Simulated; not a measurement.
Input

```yaml
crystal:
  lattice:
    - [0.0, 2.029546256, 2.029546256]
    - [2.029546256, 0.0, 2.029546256]
    - [2.029546256, 2.029546256, 0.0]
  atoms:
    - { symbol: Al, position: [0.0, 0.0, 0.0] }
hamiltonian:
  xc: revpbe0
  pseudopotentials:
    kind: paw
    paw:
      Al: "pseudopotentials/Al.paw"
basis:
  ecutwfc: 420
  fft_grid_basis: typed
kpoints:
  mp_grid: { grid: [7, 7, 7], shift: [0, 0, 0] }
magnetization:
  spin_polarized: false
scf:
  occupations: { method: fermi_dirac, width: 0.1 }
```

Output

```
Engine: dft, x86_64-unknown-linux-gnu
Pseudopotentials: kind: paw
Pseudopotential: Al, paw, valence charge 3, recommended cutoff 420 eV (normal) 
Functional definition: revPBE0
  parameter a = 0.25
  parameter kappa = 1.245
  parameter beta = 0.06672455060314922
  exchange = (1 - a)*pbe_x(kappa = kappa, mu = beta*pi^2/3) + a*exact_x
  correlation = pbe_c(beta = beta)
Crystal: 1 atoms, lattice volume = 16.720 Å³
Basis set: ecut = 420 eV, 331 PW (Γ)
Bands: 6, of which v1, the nominal top of the filled ones, is band 2 counted from 1 (1 counted from 0)
Symmetry: 48 space group operations
Space group: Fm-3m (ITA 225), of the structure as read, at distance tolerance 2.6e-5 Å
k-points: 20 of 343
Non-local potential: Al, projectors of the file, l = 0: 2, l = 1: 2, l = 2: 1
PAW form: soft (Blöchl's): semilocal exchange-correlation on the pseudo side does not see the compensation charge
PAW frozen core: Al, regenerated for the run's functional, and the local potential with it (the file was generated under x = pbe(κ = 0.804, μ = 0.2195149727645171), c = pbe(β = 0.06672455060314922))
PAW one-centre angular grid: Al, 110 points (default); XC on 64 Gauss nodes
Initial density: superposition of atomic densities (neutral atoms: chi_scale 0, normalization atom), corrected by the library's trained network
Initial wavefunctions: pseudopotential atomic-orbital guess
Functional: x = revpbe(κ = 1.245, μ = 0.2195149727645171), c = pbe(β = 0.06672455060314922), warm-up for x = 0.75 revpbe(κ = 1.245, μ = 0.2195149727645171) + 0.25 exact, c = pbe(β = 0.06672455060314922)
SCF iter   1: F=—  HF=-539.674207 eV  |F-HF|=—  |Δ(HF+E_count)|=         —  Δρ=1.93e-3  dr2=5.66e-4  ethr=1.77e-3  ⟨swp⟩=6.5  Hψ=606  notcnv=0
SCF iter   2: F=—  HF=-539.674117 eV  |F-HF|=—  |Δ(HF+E_count)|=   8.98e-5  Δρ=9.30e-4  dr2=1.29e-4  ethr=1.89e-5  ⟨swp⟩=2.3  Hψ=170  notcnv=0  defer=1
iter 3 solved again at ethr=1.44e-9 eV; its pass at ethr=4.30e-6 eV (dr2=4.33e-8 eV) is discarded
SCF iter   3: F=—  HF=-539.674101 eV  |F-HF|=—  |Δ(HF+E_count)|=   1.67e-5  Δρ=2.33e-5  dr2=9.14e-8  ethr=1.44e-9  ⟨swp⟩=5.0  Hψ=395  notcnv=0
eigensolver tolerance schedule calibrated: the retry pair's looser diagonalisation under-reported the residual by θ = 0.53 (0.15/decade); ethr = c·dr2/N_el runs at the constant in force after the calibration composes with the one it found (an armed cap, an earlier calibration), c = 4.4e-2
SCF iter   4: F=-539.674101 eV  HF=-539.674101 eV  |F-HF|=3.01e-10  |Δ(HF+E_count)|=   1.22e-9  Δρ=2.14e-6  dr2=5.77e-10  ethr=1.33e-9  ⟨swp⟩=2.0  Hψ=151  notcnv=0
SCF 1 converged in 4 iterations: F = -539.674101 eV  dr2 = 5.77e-10
Initial density: handed on by an earlier stage of this run
Initial wavefunctions: those handed on with the density
Functional: x = 0.75 revpbe(κ = 1.245, μ = 0.2195149727645171) + 0.25 exact, c = pbe(β = 0.06672455060314922)
Frozen-core exchange: fock
iter 1 solved again at ethr=7.48e-6 eV; its pass at ethr=1.00e-1 eV (dr2=5.14e-4 eV) is discarded
SCF iter   1: F=—  HF=-539.650778 eV  |F-HF|=—  |Δ(HF+E_count)|=         —  Δρ=1.76e-3  dr2=1.46e-3  ethr=7.48e-6  ⟨swp⟩=4.8  Hψ=698  notcnv=0
SCF iter   2: F=—  HF=-539.650441 eV  |F-HF|=—  |Δ(HF+E_count)|=   3.38e-4  Δρ=8.06e-4  dr2=1.03e-3  ethr=7.48e-6  ⟨swp⟩=2.0  Hψ=150  notcnv=0
SCF iter   3: F=—  HF=-539.653162 eV  |F-HF|=—  |Δ(HF+E_count)|=   2.72e-3  Δρ=3.74e-4  dr2=4.56e-5  ethr=1.59e-6  ⟨swp⟩=2.6  Hψ=165  notcnv=0
SCF iter   4: F=—  HF=-539.653153 eV  |F-HF|=—  |Δ(HF+E_count)|=   8.97e-6  Δρ=4.86e-5  dr2=2.36e-5  ethr=3.14e-7  ⟨swp⟩=2.5  Hψ=162  notcnv=0  defer=1
SCF iter   5: F=-539.653296 eV  HF=-539.653296 eV  |F-HF|=4.23e-7  |Δ(HF+E_count)|=   1.43e-4  Δρ=7.78e-5  dr2=1.65e-6  ethr=5.99e-9  ⟨swp⟩=4.0  Hψ=358  notcnv=0  defer=1
SCF 2 stopped early in 5 iterations: F = -539.653296 eV  dr2 = 1.65e-6
hybrid outer 1: dexx = +3.537e-3 eV, tail = 3.72e-6 eV
Frozen-core exchange: fock
SCF iter   1: F=—  HF=-539.653277 eV  |F-HF|=—  |Δ(HF+E_count)|=         —  Δρ=3.75e-5  dr2=1.95e-6  ethr=6.19e-7  ⟨swp⟩=2.8  Hψ=257  notcnv=0
iter 2 solved again at ethr=4.36e-11 eV; its pass at ethr=7.91e-9 eV (dr2=1.31e-9 eV) is discarded
SCF iter   2: F=—  HF=-539.653277 eV  |F-HF|=—  |Δ(HF+E_count)|=   8.52e-8  Δρ=3.44e-6  dr2=1.74e-6  ethr=4.36e-11  ⟨swp⟩=4.0  Hψ=439  notcnv=0
SCF iter   3: F=-539.653303 eV  HF=-539.653303 eV  |F-HF|=2.22e-8  |Δ(HF+E_count)|=   2.57e-5  Δρ=1.61e-5  dr2=7.51e-8  ethr=4.36e-11  ⟨swp⟩=4.7  Hψ=247  notcnv=0  defer=1
SCF 3 converged in 3 iterations: F = -539.653303 eV  dr2 = 7.51e-8
hybrid outer 2: dexx = +1.340e-7 eV, tail = 1.51e-7 eV, Δε = 3.91e-3 eV (about 1.49e-3 eV left of the loop's levels)
hybrid SCF converged: 2 outer / 8 inner (+4 warm-up), last move |dexx| = 1.34e-7 eV, tail = 1.51e-7 eV
Stability not checked: this state was not tested for a lower state beside it, because the functional holds exact exchange (a hybrid, or Hartree-Fock), whose exchange loop this test does not read (fock_operator; see scf.lower_state_search)
Free energy (F): -539.653303 eV
Frozen-core exchange: fock
Harris-Foulkes:  -539.653303 eV  (|F-HF|=2.22e-8)
Internal energy: -539.648297 eV  (E = F + TS)
E sigma→0 (E₀):  -539.650800 eV
Entropy (-TS):   -0.005006 eV (-5.006 meV/atom)
Fermi energy:    7.937002 eV
--- Per-component energies (eV) ---
  E_band       = 7.363038
  E_kinetic    = 22.659401
  E_local      = 10.055607  (includes V_loc(G=0)·N_el)
  E_nonlocal   = 9.639557
  E_hartree    = 0.121148
  E_xc         = -30.986869
  E_vxc        = -22.696680  (∫ρ·V_xc dr)
  E_exx        = -4.544593  (= α·E_x^exact, valence–valence)
  E_paw        = -473.345101  (= ΣΔE_a)
  E_vpaw       = -3.447983  (= ΣTr[D̂ρ^β])
  E_aug_tail   = -0.000002  (compensation charges beyond the density's cutoff)
  E_ewald      = -73.191667
  E_core_change = -0.055778  (= ΣΔE_core)
  E_smearing   = -0.005006  (= −TS)
  E_closure    = -0.000000  (closes the sum)
  Σ components = -539.653303   (vs F -539.653303, Δ=1.14e-13)
--- Band table (eV; the first three rows and the last of 20) ---
  k-point 0: bands = ["-5.1566", "21.6922", "21.6922", "21.6922"]
  k-point 1: bands = ["-4.5325", "16.5246", "20.6344", "20.6344"]
  k-point 2: bands = ["-2.7022", "10.5656", "19.9112", "19.9112"]
  k-point 19: bands = ["5.4294", "6.1160", "8.5016", "11.9310"]
  guard bands above this table: 2 of the run's 6 bands. The solve was not asked for them (output.publish_guard_bands: true or output.eigenvalues: true publishes all)
```

The run behind this needed 2.1 s of wall time on 4 threads (processor not recorded). The program was a development build.
